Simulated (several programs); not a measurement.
# Many methods on one cell: Cd2SeS (ordering on zincblende)

Cd2SeS, ordered on the zincblende lattice (R3m) with 4 atoms a cell, relaxed with r2SCAN in the unnamed code, was computed with several methods. It is trigonal, R3m (No. 160); a = 4.245 Å, c = 20.827 Å in the conventional setting, 27.09 Å³ an atom. S is surrounded by 4 Cd at 2.54–2.57 Å; Se is surrounded by 4 Cd at 2.63–2.66 Å; Cd is surrounded by 3 S at 2.57 Å and 1 Se at 2.66 Å; Cd is surrounded by 1 S at 2.54 Å and 3 Se at 2.63 Å. No spin polarisation. The prototype was imposed, so other structures may be more stable.

```
S Se Cd
1.0
     2.12259    1.22548    6.94238
    -2.12259    1.22548    6.94238
     0.00000   -2.45095    6.94238
S Se Cd
1 1 2
Direct
  0.99932 0.99932 0.99932
  0.50086 0.50086 0.50086
  0.62838 0.62838 0.62838
  0.12144 0.12144 0.12144
```

Gaps and times are for a single point on this cell; volume and bulk modulus come from each method's own relaxation or energy curve at fixed shape, which is too stiff where a cell has free coordinates or axes. Times are rough, from shared hosts (Arm Neoverse N1; Arm Neoverse V1), and each method has its own mesh and cell size. A dagger marks a closed or tiny gap in a crystal that DFT finds insulating: a failure of the method or a wrong SCF state. A double dagger marks a value from a curve with shape and coordinates held. A star marks a curve whose lowest point is an end point. PM6 (MOPAC), PM7 (MOPAC), GFN1-xTB (tblite), GFN2-xTB (tblite) treat a cluster of cells at its zone centre, which samples few k points: where these miss a band edge, the gap comes out too large for that reason alone. Gaps from k meshes are read at a limited set of points (mesh, symmetry points, PBE's band edges), so each method's own least gap may be somewhat smaller. Force fields have no electrons; where one was fitted to this phase, its volume and modulus reflect the fit. xTB and the PM methods were fitted mostly to molecules, and can miss a solid's gap by electronvolts. Minimal bases can be far off for gaps. Times of the plane-wave rungs are withheld (a dash), since they come from other jobs, hosts and meshes; the meshes of hybrids and Hartree-Fock don't converge their gaps to the digits shown. GLLB-SC's gap includes the derivative discontinuity. G0W0 is at finite bands, cutoff and mesh. d marks a direct gap, i an indirect one (no mark: not told apart), a dash a value that wasn't computed or didn't pass its checks.

```
                            method              kind  gap (eV)  own volume (Å³/atom)  bulk modulus (GPa)  atoms computed  processor time
          CdTeZnSeHgS0.sw (LAMMPS)       force field         –                 26.23                 57‡               4               –
  light PBE (260 eV, its own mesh)  light plane-wave    0.69 d                     –                   –               4           3.6 s
                 GFN1-xTB (tblite)     tight binding     0.00†                28.56‡                 40‡         cluster               –
                 GFN2-xTB (tblite)     tight binding      1.25               29.58*‡                   –         cluster               –
                       PM7 (MOPAC)    semi-empirical      5.10                28.69‡                107‡         cluster               –
                       PM6 (MOPAC)    semi-empirical      2.24                     –                   –         cluster               –
            PBE/single zeta (GPAW)       small basis    0.69 d                     –                   –               4               –
                    PBE/SZV (CP2K)       small basis    0.78 d                28.11‡                 58‡               4               –
                               PBE         semilocal    0.68 d                 27.83                 49‡               4               –
                   PBE/DZVP (CP2K)       small basis    0.66 d                28.32‡                 48‡               4               –
                            r2SCAN         semilocal    1.14 d                 27.09                 56‡               4               –
                    GLLB-SC (GPAW)   model potential      1.63                     –                   –               4               –
                           PBE+SOC         semilocal    0.58 d                     –                   –               4               –
G0W0@PBE (120 eV screening cutoff)         many-body      1.32                     –                   –               4               –
```

Against r2SCAN (1.14 eV) and with closed or daggered gaps left aside, the nearest gap at the points sampled is that of GFN2-xTB (tblite) (+0.11 eV) and the farthest that of PM7 (MOPAC) (+3.96 eV). r2SCAN is only a yardstick of convenience: semilocal gaps usually lie below measured ones, which GLLB-SC and hybrids aim to mend.

Volumes against r2SCAN's: CdTeZnSeHgS0.sw (LAMMPS) -3.2 %, PBE +2.7 %.

Only the rows marked +SOC include spin-orbit coupling.
